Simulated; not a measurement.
## TiTe: relaxation

Launch command:

```bash
dft run input.yaml --threads 2 --pin off --max-ram 3584MiB --backend cpu --events-out ev --progress --plain --runs-dir out
```

Input:

```yaml
crystal:
  lattice:
    - [0.0, 2.97407514, 2.97407514]
    - [2.97407514, 0.0, 2.97407514]
    - [2.97407514, 2.97407514, 0.0]
  atoms:
    - { symbol: Ti, position: [0.0, 0.0, 0.0] }
    - { symbol: Te, position: [0.5, 0.5, 0.5] }
  symmetry: { detect: false }
kpoints:
  mp_grid: { grid: [7, 7, 7], shift: [0, 0, 0] }
magnetization:
  noncollinear: true
  spin_orbit: true
scf:
  occupations: { method: gaussian, width: 0.0669 }
  lower_state_search: "off"
hamiltonian:
  pseudopotentials: { kind: paw_fr }
  xc: pbe
  hubbard:
    projectors: all-electron-ortho-atomic
    sites: [{ species: Ti, l: d, u: 4.5, j: 0.63 }]
basis:
  ecutwfc: 420
  fft_grid_basis: typed
relax:
  max_steps: 60
  cell: { p_target: 0.0 }
  f_tol: 0.03
output:
  forces: true
  stress: true
  eigenvalues: true
  bader: true
  populations: true
  elf: true
  write_potential: true
  volumetric_format: npy
  dos:
    e_range: [-12, 8]
    de: 0.05
    projected: { site_lists: { Te: [Te], Ti: [Ti] } }
    method: { smearing: { sigma: 0.1, scheme: gaussian } }
  write_density: true
checkpoint:
  read: saved_state
```

Origin of the cell: a known structure type with other elements, at an estimated volume, so it need not be a known compound.

The saved state is a converged single point of the same cell.

The program first moved the atoms by about 0.01 Å at random, to leave a saddle point that the symmetry would hold.

Steps («new basis» is an SCF on plane waves selected anew at the same cell):

```json
{"step": "1", "ΔF (meV/atom)": "0.0", "max force component (eV/Å)": "0.066", "P (GPa)": "1.22", "volume (Å³)": "52.61", "SCF iterations": "6", "step was": "accepted"}
{"step": "2", "ΔF (meV/atom)": "-2.3", "max force component (eV/Å)": "0.007", "P (GPa)": "-0.42", "volume (Å³)": "54.39", "SCF iterations": "7", "step was": "accepted"}
{"step": "3", "ΔF (meV/atom)": "-2.7", "max force component (eV/Å)": "0.001", "P (GPa)": "-0.02", "volume (Å³)": "53.93", "SCF iterations": "5", "step was": "accepted"}
{"step": "4", "ΔF (meV/atom)": "-2.7", "max force component (eV/Å)": "0.001", "P (GPa)": "-0.02", "volume (Å³)": "53.93", "SCF iterations": "9", "step was": "new basis"}
```

The starting structure.

Space group Fm-3m (No. 225); the run's cell has a = 4.206 Å, b = 4.206 Å, c = 4.206 Å, α = 60.00°, β = 60.00°, γ = 60.00°. Shortest distances: Te–Ti 2.97 Å.

The relaxed structure.

Space group Fm-3m (No. 225); the run's cell has a = 4.241 Å, b = 4.241 Å, c = 4.241 Å, α = 60.00°, β = 59.99°, γ = 60.00°. Shortest distances: Te–Ti 3.00 Å.

```
CELL_PARAMETERS angstrom
0.00000 2.99906 2.99850
2.99850 -0.00003 2.99853
2.99850 2.99908 -0.00003
ATOMIC_POSITIONS crystal
Ti 0.99985 0.00051 0.99996
Te 0.49991 0.50048 0.49998
```

```
Free energy lowered by  : 2.7 meV/atom
Volume change           : 2.51 %
Final pressure          : -0.02 GPa
Relaxation steps listed : 4
Gap on the mesh         : 1.79 eV
```

Caveats: the displaced walk ended near the symmetry of the start; the program displaced the start to leave a saddle point.

The run took 5.3 min on 2 threads of Arm Neoverse V1, on a shared host, peak memory 1.2 GiB, from a saved density.
